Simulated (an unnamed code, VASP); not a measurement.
**InP (InP(110)): VASP beside the unnamed code**

Wanted: the spread between two codes on one cell, functional and k mesh. The structure shown is the end of the VASP relaxation below.

Main program and level: unnamed code; plane waves, with VASP 6.6.1 beside it; single point at PBE and band structure at PBE.

## 1. The structure

The cell holds 18 atoms: 9 In and 9 P. Cell: a = 4.284 Å, b = 6.059 Å, c = 32.864 Å, α = 90.0°, β = 90.0°, γ = 90.0°. It derives from InP. As first built, before any earlier steps moved the atoms (in the runner's words): 9 layers, strained by +1 % in the plane. Vacuum lies along c.

## 2. VASP: relaxation, PBE

This run makes the geometry at which the two programs are then compared.

Lines of VASP's logs that name or quote its potential files are left out.

Input file INCAR:

```
SYSTEM = InP
PREC = Normal
ENCUT = 320
EDIFF = 1E-05
NELM = 120
ISMEAR = 0
SIGMA = 0.03
LREAL = Auto
ALGO = Fast
GGA = PE
NBANDS = 54
LORBIT = 11
LWAVE = .FALSE.
LCHARG = .FALSE.
KPAR = 2
NCORE = 2
IBRION = 2
NSW = 60
ISIF = 2
EDIFFG = -0.03
POTIM = 0.4
MAXMIX = 40
IDIPOL = 3
LDIPOL = .TRUE.
DIPOL = 0.5 0.5 0.5
```

Input file POSCAR:

```
InP
1.0
    4.2842012783      0.0000000000      0.0000000000
    0.0000000000      6.0587755518      0.0000000000
    0.0000000000      0.0000000000     32.8637027480
In P
9 9
Direct
    0.0000000000      0.0000000000      0.2434296600
    0.5000000000      0.5000000000      0.3075722500
    0.0000000000      0.0000000000      0.3717148300
    0.5000000000      0.5000000000      0.4358574200
    0.0000000000      0.0000000000      0.5000000000
    0.5000000000      0.5000000000      0.5641425800
    0.0000000000      0.0000000000      0.6282851700
    0.5000000000      0.5000000000      0.6924277500
    0.0000000000      0.0000000000      0.7565703400
    0.0000000000      0.7500000000      0.3075722500
    0.5000000000      0.2500000000      0.2434296600
    0.0000000000      0.7500000000      0.4358574200
    0.5000000000      0.2500000000      0.3717148300
    0.0000000000      0.7500000000      0.5641425800
    0.5000000000      0.2500000000      0.5000000000
    0.0000000000      0.7500000000      0.6924277500
    0.5000000000      0.2500000000      0.6282851700
    0.5000000000      0.2500000000      0.7565703400
```

Input file KPOINTS:

```
Automatic mesh
0
Gamma
6 4 1
0 0 0
```

Potentials, in the order of the species: In and P (PBE family, release 64).

Run with:

```
mpirun -np 4 vasp_std
```

Numbers of over 12 decimals in the logs are rounded to 6 here.

What it wrote:

```text
[banner, memory and clock lines left out]
running    4 mpi-ranks, on    1 nodes
 distrk:  each k-point on    2 cores,    2 groups
 distr:  one band on    2 cores,    1 groups

 POSCAR found type information on POSCAR InP
 POSCAR found :  2 types and      18 ions
 LDA part: xc-table for (Slater+PW92), standard interpolation
 POSCAR, INCAR and KPOINTS ok, starting setup
 FFT: planning ... GRIDC
 FFT: planning ... GRID_SOFT
 FFT: planning ... GRID
 WAVECAR not read
 entering main loop
       N       E                     dE             d eps       ncg     rms          rms(c)
DAV:   1     0.297103588466E+03    0.29710E+03   -0.17716E+04  1312   0.671E+02
DAV:   2    -0.354084913529E+02   -0.33251E+03   -0.31943E+03  1688   0.144E+02
DAV:   3    -0.746915485592E+02   -0.39283E+02   -0.38804E+02  1592   0.510E+01
DAV:   4    -0.764588299364E+02   -0.17673E+01   -0.17605E+01  1778   0.126E+01
DAV:   5    -0.765175871256E+02   -0.58757E-01   -0.58720E-01  1720   0.214E+00    0.156E+01
RMM:   6    -0.723858225670E+02    0.41318E+01   -0.63683E+00  1296   0.515E+00    0.879E+00
RMM:   7    -0.721187324549E+02    0.26709E+00   -0.61923E+00  1296   0.487E+00    0.301E+00
RMM:   8    -0.719862461155E+02    0.13249E+00   -0.10712E+00  1296   0.264E+00    0.820E-01
RMM:   9    -0.719641801312E+02    0.22066E-01   -0.83194E-02  1337   0.974E-01    0.428E-01
RMM:  10    -0.719685469457E+02   -0.43668E-02   -0.34887E-02  1519   0.474E-01    0.350E-01
RMM:  11    -0.719707797639E+02   -0.22328E-02   -0.16958E-02  1296   0.315E-01    0.234E-01
RMM:  12    -0.719696456761E+02    0.11341E-02   -0.19508E-03  1305   0.145E-01    0.975E-02
RMM:  13    -0.719697911671E+02   -0.14549E-03   -0.82664E-04  1327   0.797E-02    0.440E-02
RMM:  14    -0.719701566826E+02   -0.36552E-03   -0.46828E-04  1317   0.560E-02    0.557E-02
RMM:  15    -0.719702452128E+02   -0.88530E-04   -0.26137E-04  1391   0.349E-02    0.321E-02
RMM:  16    -0.719702884457E+02   -0.43233E-04   -0.30879E-05   982   0.154E-02    0.276E-02
RMM:  17    -0.719704195883E+02   -0.13114E-03   -0.75940E-05  1195   0.201E-02    0.132E-02
RMM:  18    -0.719704259061E+02   -0.63178E-05   -0.17544E-05   906   0.101E-02
   1 F= -.71970426E+02 E0= -.71970426E+02  d E =-.719704E+02
[... from here on, the cycles between the ionic steps are left out ...]
   2 F= -.72293540E+02 E0= -.72293540E+02  d E =-.323114E+00
  16 F= -.73212017E+02 E0= -.73212017E+02  d E =-.196500E-02
  17 F= -.73212608E+02 E0= -.73212608E+02  d E =-.255573E-02
  18 F= -.73212516E+02 E0= -.73212516E+02  d E =-.246330E-02
  19 F= -.73212809E+02 E0= -.73212809E+02  d E =-.275654E-02
  20 F= -.73214252E+02 E0= -.73214252E+02  d E =-.144258E-02
  21 F= -.73215264E+02 E0= -.73215264E+02  d E =-.245449E-02
  22 F= -.73215727E+02 E0= -.73215727E+02  d E =-.291790E-02
  23 F= -.73216384E+02 E0= -.73216384E+02  d E =-.657195E-03
  24 F= -.73216495E+02 E0= -.73216495E+02  d E =-.767868E-03
  25 F= -.73216505E+02 E0= -.73216505E+02  d E =-.778094E-03
 curvature:  -1.54 expect dE=-0.344E-03 dE for cont linesearch -0.195E-06
 trial: gam= 0.51603 g(F)=  0.223E-03 g(S)=  0.000E+00 ort =-0.103E-04 (trialstep = 0.182E+01)
 search vector abs. value=  0.434E-03
 bond charge predicted
       N       E                     dE             d eps       ncg     rms          rms(c)
DAV:   1    -0.732167468431E+02   -0.24421E-03   -0.15075E-02  1308   0.334E-01    0.160E-01
RMM:   2    -0.732170281185E+02   -0.28128E-03   -0.20891E-03  1296   0.132E-01    0.198E-01
RMM:   3    -0.732166617149E+02    0.36640E-03   -0.65941E-04  1296   0.732E-02    0.112E-01
RMM:   4    -0.732167056064E+02   -0.43891E-04   -0.10552E-04  1291   0.310E-02    0.143E-01
RMM:   5    -0.732167783254E+02   -0.72719E-04   -0.17491E-05   903   0.146E-02    0.150E-01
RMM:   6    -0.732168243416E+02   -0.46016E-04   -0.12986E-05   872   0.100E-02    0.162E-01
RMM:   7    -0.732168217910E+02    0.25506E-05   -0.39362E-06   819   0.670E-03
  26 F= -.73216822E+02 E0= -.73216822E+02  d E =-.316755E-03
 ZBRENT: can't locate minimum, use default step
 trial-energy change:   -0.000317  1 .order   -0.000347   -0.000397   -0.000298
 step:   7.2755(harm=  7.3299)  dis= 0.01164  next Energy=   -73.217304 (dE=-0.799E-03)
 reached required accuracy - stopping structural energy minimisation
```

Parts of OUTCAR (step 2):

```text
ion  position               nearest neighbor table
   1  0.000  0.000  0.243-  10 2.60  11 2.62  11 2.62
   2  0.500  0.500  0.308-  13 2.60  11 2.60  10 2.62  10 2.62
   3  0.000  0.000  0.372-  10 2.60  12 2.60  13 2.62  13 2.62
   4  0.500  0.500  0.436-  15 2.60  13 2.60  12 2.62  12 2.62
   5  0.000  0.000  0.500-  12 2.60  14 2.60  15 2.62  15 2.62
   6  0.500  0.500  0.564-  15 2.60  17 2.60  14 2.62  14 2.62
   7  0.000  0.000  0.628-  16 2.60  14 2.60  17 2.62  17 2.62
   8  0.500  0.500  0.692-  17 2.60  18 2.60  16 2.62  16 2.62
   9  0.000  0.000  0.757-  16 2.60  18 2.62  18 2.62
  10  0.000  0.750  0.308-   3 2.60   1 2.60   2 2.62   2 2.62
  11  0.500  0.250  0.243-   2 2.60   1 2.62   1 2.62
  12  0.000  0.750  0.436-   5 2.60   3 2.60   4 2.62   4 2.62
  13  0.500  0.250  0.372-   2 2.60   4 2.60   3 2.62   3 2.62
  14  0.000  0.750  0.564-   5 2.60   7 2.60   6 2.62   6 2.62
  15  0.500  0.250  0.500-   4 2.60   6 2.60   5 2.62   5 2.62
  16  0.000  0.750  0.692-   7 2.60   9 2.60   8 2.62   8 2.62
  17  0.500  0.250  0.628-   8 2.60   6 2.60   7 2.62   7 2.62
  18  0.500  0.250  0.757-   8 2.60   9 2.62   9 2.62

  LATTYP: Found a simple orthorhombic cell.
 ALAT       =     4.2842012783
 B/A-ratio  =     1.4142135624
 C/A-ratio  =     7.6709054064

 Subroutine GETGRP returns: Found  4 space group operations
 (whereof  4 operations were pure point group operations)

The static configuration has the point symmetry C_2v.

 Found     12 irreducible k-points:

   k-points           NKPTS =     12   k-points in BZ     NKDIM =     12   number of bands    NBANDS=     54

   dimension x,y,z NGX =    20 NGY =   28 NGZ =  144
   dimension x,y,z NGXF=    40 NGYF=   56 NGZF=  288

   ENCUT  =  320.0 eV  23.52 Ry    4.85 a.u.   6.25  8.84 47.93*2*pi/ulx,y,z

   NELECT =      72.0000    total number of electrons

 k-points in reciprocal lattice and weights: Automatic mesh
   0.00000000  0.00000000  0.00000000       0.042
   0.16666667  0.00000000  0.00000000       0.083
   0.33333333  0.00000000  0.00000000       0.083
   0.50000000  0.00000000  0.00000000       0.042
   0.00000000  0.25000000  0.00000000       0.083
   0.16666667  0.25000000  0.00000000       0.167
   0.33333333  0.25000000  0.00000000       0.167
   0.50000000  0.25000000  0.00000000       0.083
   0.00000000  0.50000000  0.00000000       0.042
   0.16666667  0.50000000  0.00000000       0.083
   0.33333333  0.50000000  0.00000000       0.083
   0.50000000  0.50000000  0.00000000       0.042

 dipolmoment           0.000000      0.000000      0.000000 electrons x Angstroem

 average (electrostatic) potential at core
       1 -42.6397       2 -42.4040       3 -42.4540       4 -42.4469       5 -42.4472
       6 -42.4469       7 -42.4540       8 -42.4040       9 -42.6397      10 -88.2716
      11 -87.9805      12 -88.2398      13 -88.2073      14 -88.2398      15 -88.2326
      16 -88.2716      17 -88.2073      18 -87.9805

 E-fermi :  -0.3045

 k-point     1 :       0.0000    0.0000    0.0000
  band No.  band energies     occupation
    ...
     32      -0.6836      2.00000
     33      -0.5691      2.00000
     34      -0.5415      2.00000
     35      -0.5222      2.00000
     36      -0.4515      2.00000
     37       0.3256      0.00000
     38       0.9517      0.00000
     39       1.4182      0.00000
     40       1.5067      0.00000
     41       1.6101      0.00000
    ...

 k-point     2 :       0.1667    0.0000    0.0000
  band No.  band energies     occupation
    ...
     32      -1.3124      2.00000
     33      -1.0822      2.00000
     34      -1.0236      2.00000
     35      -0.8095      2.00000
     36      -0.6084      2.00000
     37       1.3111      0.00000
     38       1.6856      0.00000
     39       1.8375      0.00000
     40       2.0686      0.00000
     41       2.1389      0.00000
    ...

 k-point     3 :       0.3333    0.0000    0.0000
  band No.  band energies     occupation
    ...
     32      -1.7453      2.00000
     33      -1.6291      2.00000
     34      -1.3581      2.00000
     35      -1.0734      2.00000
     36      -0.8325      2.00000
     37       1.3106      0.00000
     38       1.3896      0.00000
     39       1.9333      0.00000
     40       2.0095      0.00000
     41       2.1137      0.00000
    ...

  Total       -5.7470294     -3.4254385     -0.5227633      0.0000000      0.0000000      0.0000000
  in kB      -10.7940090     -6.4336218     -0.9818483      0.0000000      0.0000000      0.0000000
  external PRESSURE =      -6.0698264 kB  Pullay stress =       0.0000000 kB

  energy-cutoff  :      320.00
  volume of cell :      853.04
      direct lattice vectors                 reciprocal lattice vectors
     4.284201278  0.000000000  0.000000000     0.233415737  0.000000000  0.000000000
     0.000000000  6.058775552  0.000000000     0.000000000  0.165049851  0.000000000
     0.000000000  0.000000000 32.863702748     0.000000000  0.000000000  0.030428708

 POSITION                                       TOTAL-FORCE (eV/Angst)
 -----------------------------------------------------------------------------------
      4.28420      0.34733      8.45658        -0.000000     -0.000497      0.002635
      2.14210      2.95183      9.99248        -0.000000      0.011387      0.012944
      0.00000      6.01040     12.24253        -0.000000      0.007286      0.009377
      2.14210      2.97756     14.30028         0.000000     -0.001707     -0.007506
      0.00000      6.02703     16.43185        -0.000000     -0.002254      0.000000
      2.14210      2.97756     18.56343         0.000000     -0.001707      0.007506
      0.00000      6.01040     20.62118        -0.000000      0.007286     -0.009377
      2.14210      2.95183     22.87123        -0.000000      0.011387     -0.012944
      4.28420      0.34733     24.40712        -0.000000     -0.000497     -0.002635
      0.00000      4.45124     10.12691        -0.000000     -0.008374     -0.000634
      2.14210      1.58957      7.76550        -0.000000      0.014253      0.026010
      0.00000      4.48024     14.33558         0.000000     -0.001145     -0.010290
      2.14210      1.46440     12.17409        -0.000000     -0.009962      0.008346
      0.00000      4.48024     18.52813         0.000000     -0.001145      0.010290
      2.14210      1.47150     16.43185        -0.000000     -0.020225      0.000000
      0.00000      4.45124     22.73679        -0.000000     -0.008374      0.000634
      2.14210      1.46440     20.68961        -0.000000     -0.009962     -0.008346
      2.14210      1.58957     25.09821        -0.000000      0.014253     -0.026010
 -----------------------------------------------------------------------------------
    total drift:                                0.000000      0.002398      0.000002

  FREE ENERGIE OF THE ION-ELECTRON SYSTEM (eV)
  ---------------------------------------------------
  free  energy   TOTEN  =       -73.2168217910 eV

  energy  without entropy=      -73.2168217910  energy(sigma->0) =      -73.21682179

 reached required accuracy - stopping structural energy minimisation

 vacuum level on the upper side and lower side of the slab         4.452         4.452

 total charge
# of ion       s       p       d       tot
------------------------------------------
    1        1.253   1.165   0.164   2.582
    2        1.176   1.319   0.205   2.701
    3        1.178   1.325   0.204   2.707
    4        1.178   1.323   0.205   2.706
    5        1.178   1.329   0.206   2.713
    6        1.178   1.323   0.205   2.706
    7        1.178   1.325   0.204   2.707
    8        1.176   1.319   0.205   2.701
    9        1.253   1.165   0.164   2.582
   10        1.043   1.449   0.000   2.493
   11        1.085   1.370   0.000   2.455
   12        1.040   1.453   0.000   2.493
   13        1.042   1.445   0.000   2.487
   14        1.040   1.453   0.000   2.493
   15        1.041   1.452   0.000   2.492
   16        1.043   1.449   0.000   2.493
   17        1.042   1.445   0.000   2.487
   18        1.085   1.370   0.000   2.455
--------------------------------------------------
tot         20.208  24.480   1.763  46.452

[... 3 further parts left out ...]
```

The data set In keeps the semicore shell frozen, which is cheaper and a little less accurate.

(Continued in part 2 of 3.)

[Lines on the potential files, build, host, timing and source positions are cut from VASP's logs without a mark.]

[Logs are printed without paths, hosts, clocks, repeated set-up lines and the standing remarks that a program may print on its own settings, such as how far it seeks lower states.]

[Hosts, paths, dates, database ids (printed as entryN), source tags and the programs' standing remarks are cut or masked in the printed files.]
